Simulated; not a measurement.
## MoSi2-type YSi2

The computed numbers are results of PBE, scalar-relativistic (no spin polarisation) in a plane-wave PAW code at 420 eV, Γ-centred 14×14×14 mesh, 0.05 eV Gaussian smearing. The datasets are the program's generated set soft_2.

Space group I4/mmm (No. 139). a = 3.393 Å, b = 3.393 Å, c = 9.956 Å, α = 90.00°, β = 90.00°, γ = 90.00°
| atom | site | symmetry | x | y | z |
| --- | --- | --- | --- | --- | --- |
| Y | 2a | 4/mmm | 0.0000 | 0.0000 | 0.0000 |
| Si | 4e | 4mm | 0.0000 | 0.0000 | 0.2963 |

The start was a prototype's sites filled with these elements. The Crystallography Open Database lists the compound in space group P6/mmm, so this is a trial structure.

The cell above was scaled in volume, and shape and atoms were relaxed at each volume within its symmetry. Energies are counted from the cell above.

| V (Å³/atom) | ΔE (meV/atom) | P from the stress (GPa) |
| --- | --- | --- |
| 18.051 | 16.77 | 5.38 |
| 18.337 | 8.64 | 3.76 |
| 18.719 | 2.08 | 1.79 |
| 19.101 | 0.00 | 0.00 |
| 19.483 | 1.96 | -1.59 |
| 19.865 | 7.51 | -3.00 |
| 20.439 | 21.76 | -4.92 |
| 21.012 | 42.35 | -6.55 |

Q: Do the energies and the pressures agree? Compare −ΔE/ΔV between neighbouring points (1 meV/Å³ = 0.1602 GPa) with the mean of their pressures.

A: 
| interval (Å³/atom) | −ΔE/ΔV (GPa) | mean P (GPa) |
| --- | --- | --- |
| 18.05 to 18.34 | 4.5 | 4.6 |
| 18.34 to 18.72 | 2.7 | 2.8 |
| 18.72 to 19.10 | 0.9 | 0.9 |
| 19.10 to 19.48 | -0.8 | -0.8 |
| 19.48 to 19.87 | -2.3 | -2.3 |
| 19.87 to 20.44 | -4.0 | -4.0 |
| 20.44 to 21.01 | -5.8 | -5.7 |
They differ by 0.03 GPa at most.

Q: What do the two routes give for V0, B0 and B0′?

A: A third-order Birch–Murnaghan fit of the energies: V0 = 19.10 Å³/atom, B0 = 84 GPa, B0′ = 4.3. A polynomial of P in ln V, with B = −dP/d ln V at P = 0: V0 = 19.10 Å³/atom, B0 = 84 GPa, B0′ = 4.3.

B0·V0 = 84.0 GPa × 19.10 Å³ = 10.02 eV/atom sets the scale: near the minimum ΔE ≈ ½ B0 V0 x², with x = V/V0 − 1, and a pressure of 0.8 GPa squeezes the volume by about 1 %. At the ends of the curve: x = −5.5 % predicts 15.2 meV/atom and the run gives 16.8; x = +10.0 % predicts 50.1 meV/atom and the run gives 42.3. The lopsidedness is anharmonic: atoms resist being pushed together more than being pulled apart.

The cell is a metal with an odd number of electrons, and spin polarisation wasn't tried.

Wall time of the runs with 3 atoms in the input, where recorded: PBE fixed-volume relaxation (7 runs), 19 to 21 s each; PBE single point, 36 s. They ran on 2 threads of Arm Neoverse V2. Launch command: `dft run input.yaml --threads 2 --pin off --max-ram 2662MiB --backend cpu --events-out ev --progress --plain --runs-dir out`. Each time covers all that its run computed. The hosts were shared, so the times are rough. The program was a development build.
